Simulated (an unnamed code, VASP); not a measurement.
**One calculation of Si, two programs**

The input INCAR:

```
SYSTEM = Si
ALGO = Fast
EDIFF = 1E-7
ENCUT = 520
GGA = PS
ISIF = 2
ISMEAR = 0
LASPH = .True.
LCHARG = .False.
LREAL = .False.
LWAVE = .False.
NBANDS = 11
NELM = 100
PREC = Accurate
SIGMA = 0.1
```

Contents of KPOINTS:

```
k-points
0
Gamma
  8 8 8
  0 0 0
```

The input POSCAR:

```
Si
1.0
   -2.3523076318      2.4494796554      1.3000576622
    2.3523076318     -2.4494796554      1.3000576622
    2.3523076318      2.4494796554     -1.3000576622
Si
2
Direct
    0.8456278866      0.5956278866      0.2500000000
    0.1543721134      0.4043721134      0.7500000000
```

Input for the unnamed code:

```yaml
crystal:
  lattice:
    - [-2.3523076318, 2.4494796554, 1.3000576622]
    - [2.3523076318, -2.4494796554, 1.3000576622]
    - [2.3523076318, 2.4494796554, -1.3000576622]
  atoms:
    - { symbol: Si, position: [0.8456278866, 0.5956278866, 0.25] }
    - { symbol: Si, position: [0.1543721134, 0.4043721134, 0.75] }
basis:
  ecutwfc: 420
kpoints:
  mp_grid: { grid: [8, 8, 8] }
hamiltonian:
  xc: pbesol
scf:
  occupations: { method: gaussian, width: 0.1 }
  lower_state_search: "off"
output:
  forces: true
  stress: true
  eigenvalues: true
```

Change from the starting cell: the structure that the rattled alpha-mercury type (R-3m, No. 166) fell into.

Alike in both runs: task single point; functional PBEsol; k mesh 8 × 8 × 8; occupations gaussian, width 0.1 eV; no spin polarisation.

```csv
,VASP,unnamed code
version,VASP 6.6.1,unnamed code
potentials or method,"VASP PAW PBE potentials, release 64 (Si)","scalar-relativistic, plane waves, PAW"
plane-wave cutoff (eV),520,420
valence electrons in the cell,8,8
```

```tsv
	VASP	unnamed code	unnamed code less VASP
gap on the k mesh at the Fermi level (eV)	none	none	-
pressure (GPa)	0.2	0.0	-0.15
largest component of the traceless stress (GPa)	4.83	4.85	+0.020
rms of the force components (eV/Å)	0.025	0.024	-0.0001
```

Atom by atom the forces differ by 0.000 eV/Å (rms over components). A gap of «none» marks a metal or a gap that the smearing closes.

Caveats: the PAW data sets were made with another functional, which shifts forces and pressure a little (VASP).
